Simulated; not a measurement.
All numbers below come from DFT PBE, scalar-relativistic, plane waves, PAW. Settings: cutoff 420 eV, Γ-centred meshes spaced at most about 0.3 Å⁻¹, and about 0.25 Å⁻¹ or finer for metals (2π included), Gaussian smearing. No spin polarisation.

These are static total energies at zero pressure.

Two relaxed structures of Ta₂NbO₂:

A.

```xyz
5
Lattice="4.5948 0.0000 0.0000 -2.2974 3.9793 0.0000 0.0000 0.0000 3.9721" Properties=species:S:1:pos:R:3 pbc="T T T"
Ta    0.0000    2.6528    1.9860
Ta    2.2974    1.3264    1.9860
Nb    0.0000    0.0000    0.0000
O     0.0000    2.6528    0.0000
O     2.2974    1.3264    0.0000
```

B.

```xyz
5
Lattice="-2.1264 2.1264 4.1851 2.1264 -2.1264 4.1851 2.1264 2.1264 -4.1851" Properties=species:S:1:pos:R:3 pbc="T T T"
Ta    0.0000    2.1264    2.0925
Ta    2.1264    0.0000    2.0925
Nb    0.0000    0.0000    0.0000
O     0.0000    0.0000    6.1994
O     0.0000    0.0000    2.1708
```

Question: Which would you expect to be lower, and how large is the difference?

Answer: They are level within the accuracy (under 1 meV/atom apart). A has space group P6/mmm (No. 191), 14.5 Å³/atom and no gap on its mesh; B has space group I4/mmm (No. 139), 15.1 Å³/atom and no gap. Counting O atoms around Nb and Ta (those within 1.25 times the shortest such distance or 1.15 times the sum of covalent radii), A has Ta 2, Nb 6 and B has Ta 4, Nb 2. In A, around Ta lie 2 O at 1.99 Å, 3 Ta at 2.65 Å, 6 Nb at 3.31 Å and 6 O at 3.31 Å; around Nb lie 6 O at 2.65 Å and 12 Ta at 3.31 Å; around O lie 2 Ta at 1.99 Å, 3 Nb at 2.65 Å and 3 O at 2.65 Å. In B, Ta has 4 O at 2.13 Å, 4 Nb at 2.98 Å and 4 Ta at 3.01 Å; Nb is surrounded by 2 O at 2.17 Å and 8 Ta at 2.98 Å; O has 4 Ta at 2.13 Å and 1 Nb at 2.17 Å. Both come from invented guesses. The lowest form computed isn't among them: it has space group P4/mmm (No. 123), 14.7 Å³/atom and lies 0.55 eV/atom below the best shown.

For metals, differences of a few meV/atom aren't resolved. Spin–orbit coupling, which can matter for Ta, is left out. In P6/mmm, I4/mmm an odd number of electrons in the primitive cell allows no gap without spin; a larger cell or a magnetic state could open one. A magnetic state wasn't ruled out in cells without spin, among them P6/mmm, I4/mmm. Cells relaxed within their symmetry can be saddle points. Some types were kept out of the candidates beforehand, so the set may lack a known form.
